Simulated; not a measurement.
Zone-centre phonons of HfGe at 3 GPa: input and output

Level of theory: DFT PBE, scalar-relativistic, plane waves, PAW.

It can be run as:
```bash
dft run input.yaml --threads 1 --pin off --backend cpu --events-out ev --progress --plain --runs-dir out  # memory cap (--max-ram) not shown
```

Input (bare energies are in eV):
```yaml
crystal:
  lattice:
    - [0.0, 3.0091703163, 3.0091703163]
    - [3.0091703163, 0.0, 3.0091703163]
    - [3.0091703163, 3.0091703163, 0.0]
  atoms:
    - { symbol: Hf, position: [0.0, 0.0, 0.0] }
    - { symbol: Ge, position: [0.25, 0.25, 0.25] }
basis:
  ecutwfc: 420
kpoints:
  mp_grid: { grid: [10, 10, 10] }
hamiltonian:
  xc: pbe
scf:
  occupations: { method: gaussian, width: 0.01 }
output:
  eigenvalues: true
phonons:
  method: dfpt
  eigenvectors: true
```

Results section of the output:
```
--- Phonons (Γ-DFPT): 2 representative perturbations + reference, on 102 of 1000 k-points (Σ response iterations 6) ---
  k mesh reduced under 8 symmetry operations, with k and −k counted as one. Each operation leaves every solved displacement unchanged or reverses it
  ASR residual: 3.641e-5 → 0.000e0 eV/Å²; symmetrization residual: 2.832e-6 eV/Å²
  ASR residual per site (eV/Å²): 1.69e-6 3.64e-5
  Γ frequencies (cm⁻¹): 0.00 0.00 0.00 209.00 209.00 209.00
  non-analytic LO–TO correction: not included (Born effective charges unavailable; polar crystals: no LO–TO splitting at Γ)
```

The cell was built by swapping an element in a database structure (itself possibly hypothetical) and relaxing; it need not be the stable form of this composition. Spin–orbit coupling is left out, which can shift energies with elements as heavy as these.

Time and hardware: the PBE phonon run behind this took 32 s of wall time on one thread (processor not recorded). The program was a development build.
